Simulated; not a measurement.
## 113In nuclear quadrupole resonance in InP3 at a changed volume

Cell: an entry of the Crystallography Open Database (COD), relaxed with PBE at fixed cell and then changed (volume scaled by 1.04, ions relaxed).

```cif
data_InP3
_symmetry_space_group_name_H-M 'R-3m:H'
_symmetry_Int_Tables_number 166
_cell_length_a 7.5470
_cell_length_b 7.5470
_cell_length_c 10.0151
_cell_angle_alpha 90.000
_cell_angle_beta 90.000
_cell_angle_gamma 120.000
loop_
_atom_site_label
_atom_site_type_symbol
_atom_site_symmetry_multiplicity
_atom_site_Wyckoff_symbol
_atom_site_fract_x
_atom_site_fract_y
_atom_site_fract_z
In In 6 c 0.0000 0.0000 0.2740
P P 18 h 0.1853 0.8147 0.6122
```

One atom of each set is listed; the run and its k-mesh use a cell of 8 atoms with edges of 5.49, 5.49, 5.49 Å.

Level of theory: DFT, PBE, plane waves and PAW, scalar-relativistic, 420 eV cutoff, Γ-centred 9×9×9 k-points, Fermi–Dirac smearing 0.05 eV.

113In: I = 9/2, Q = 761.0 mb (year-2017 value). Static lattice, zero field.

Question: The simulated lines lie at 4.16, 8.31, 12.5, 16.6 MHz. What are |C_Q|, η and |V_zz| at In?

Answer: For I = 9/2 and η = 0 the lines are |C_Q|/24 times 1, 2, 3 and 4; η shifts the lowest up most. Here |C_Q| = 99.7 MHz, η = 0.00 and |V_zz| = 5.42 × 10²¹ V/m². The calculation gives V_zz positive; the lines don't show the sign. The site has 6 P at 2.68–2.93 Å.

An axis of threefold or higher order runs through In, so V_zz lies along it and η is zero.

With no gap above 0.1 eV, as in a metal, the gradients can converge slowly in k. Without spin–orbit coupling (the program notes it for In) the gradients can shift by some per cent, and by up to a factor of two, as the program warns.

The relaxation (4 steps) took 60 s of wall time (59 s of CPU time) and 0.78 GiB at its peak, on 1 thread of Intel Xeon Platinum 8488C (Sapphire Rapids) (x86_64; 16 cores open to the job, memory cap 3.0 GiB, no GPU), a shared host with a load of 0.2 a core.
